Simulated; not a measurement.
All numbers below come from an electronic-structure code, DFT PBE, scalar-relativistic, plane waves, PAW. Settings: cutoff 420 eV, Γ-centred meshes spaced at most about 0.3 Å⁻¹, and about 0.25 Å⁻¹ or finer for metals (2π included), Gaussian smearing. No spin polarisation.

Each guess is relaxed in cell and atoms at zero pressure, on a coarse mesh first where it starts far from rest and then on a converged one. The steps can't lower the symmetry of the start, but it can rise. Energies are static (0 K, no zero-point motion).

Two unrelaxed guesses for ScSb₂P₃:

A.

Space group P-3m1 (No. 164). a = 4.756 Å, b = 4.756 Å, c = 7.528 Å, α = 90.00°, β = 90.00°, γ = 120.00°
```csv
atom,site,symmetry,x,y,z
Sc,1a,-3m.,0.0000,0.0000,0.0000
Sb,2d,3m.,0.6667,0.3333,0.7517
P,2d,3m.,0.6667,0.3333,0.3506
P,1b,-3m.,0.0000,0.0000,0.5000
```

B.

Space group I4/mmm (No. 139). a = 5.902 Å, b = 5.902 Å, c = 7.929 Å, α = 90.00°, β = 90.00°, γ = 90.00°
```json
{"atom": "Sc", "site": "2b", "symmetry": "4/mmm", "x": "0.0000", "y": "0.0000", "z": "0.5000"}
{"atom": "Sb", "site": "4c", "symmetry": "mmm.", "x": "0.0000", "y": "0.5000", "z": "0.0000"}
{"atom": "P", "site": "4d", "symmetry": "-4m2", "x": "0.0000", "y": "0.5000", "z": "0.2500"}
{"atom": "P", "site": "2a", "symmetry": "4/mmm", "x": "0.0000", "y": "0.0000", "z": "0.0000"}
```

Question: Where do they end, and which end is lower?

Answer: A ends lower, by 0.58 eV/atom. A: P-3m1 at 24.6 Å³/atom → P-3m1 at 22.2 Å³/atom; B: I4/mmm at 23.0 Å³/atom → I4/mmm at 27.4 Å³/atom. The shortest distance is 2.42 Å (P–P) in the end of A and 2.58 Å (Sb–P) in the end of B. The end of A holds P–P nets (shortest 2.42 Å); in the end of B the shortest P–P distance is 3.82 Å. End of A. Conventional cell: a = 3.675 Å, c = 11.391 Å. Sc is surrounded by 6 Sb at 2.92 Å and 6 Sc at 3.68 Å; Sb has 1 P at 2.52 Å and 3 Sc at 2.92 Å; around P on a site of symmetry 3m lie 3 P at 2.42 Å and 1 Sb at 2.52 Å; 1 more site not described. End of B. Conventional cell: a = 5.647 Å, c = 10.319 Å. Around Sc lie 4 Sb at 2.82 Å; Sb is surrounded by 2 P at 2.58 Å, 2 P at 2.82 Å and 2 Sc at 2.82 Å; P on a site of symmetry -4m2 has 2 Sb at 2.58 Å; 1 more site not described.

Ends held by symmetry can be saddle points. Neither end is the lowest form computed: that has space group P4/mmm (No. 123) and lies 137 meV/atom below the better end. Even the lowest of the cells shown lies +0.07 eV/atom against the elements. These runs have no spin–orbit coupling, which can matter for Sb. Some structure types and database cells were kept out of the candidates from the start, so a known form may be missing.
